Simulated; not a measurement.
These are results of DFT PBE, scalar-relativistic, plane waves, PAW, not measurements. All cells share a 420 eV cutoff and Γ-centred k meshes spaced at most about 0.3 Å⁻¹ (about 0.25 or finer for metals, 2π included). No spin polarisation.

These are static total energies at zero pressure.

Question: Which of these relaxed structures of Ba₂Nb₂SiN₂ is the lowest in energy?
A.

```
Ba Nb Si N
1.0
     3.78544   -3.51974    0.00000
     3.78544    3.51974    0.00000
    -0.16536    0.00000    6.08832
Ba Nb Si N
2 2 1 2
Cartesian
  3.7854 0.0000 0.0000
  0.0000 0.0000 0.0000
  1.8100 1.7599 3.0442
  1.8100 -1.7599 3.0442
  3.7028 0.0000 3.0442
  5.5613 0.0000 4.0674
  1.8443 0.0000 2.0210
```

B.

```
Ba Nb Si N
1.0
     4.39507    0.00000    0.00000
    -2.19754    3.80625    0.00000
     0.00000    0.00000   12.28063
Ba Nb Si N
2 2 1 2
Direct
  0.00000 0.00000 0.21718
  0.00000 0.00000 0.78282
  0.33333 0.66667 0.56758
  0.66667 0.33333 0.43242
  0.00000 0.00000 0.50000
  0.33333 0.66667 0.71879
  0.66667 0.33333 0.28121
```

C.

```
Ba Nb Si N
1.0
     5.05665    0.00000    0.00000
     0.00000    5.05665    0.00000
     0.00000    0.00000    6.59795
Ba Nb Si N
2 2 1 2
Cartesian
  2.5283 2.5283 2.4263
  0.0000 0.0000 2.7502
  0.0000 2.5283 6.3764
  2.5283 0.0000 6.3764
  2.5283 2.5283 5.6422
  0.0000 2.5283 1.5862
  2.5283 0.0000 1.5862
```

Answer: B. The next of these, C, lies 176 meV/atom higher. Forms: B P-3m1; C P4mm; A C2/m. Counting Ba, Nb or Si atoms around N (for each partner element, those within 1.25 times its shortest distance or 1.15 times the sum of covalent radii, where it is the nearest in units of that sum or under 1.3; a plus sign parts groups by distance over the sum of covalent radii): B has N 1+3; C has N 1+4; A has N 4+1. All come from invented guesses.

Cells relaxed within their symmetry can be saddle points. Some structure types and database cells were kept out of the candidates from the start, so a known form may be missing.
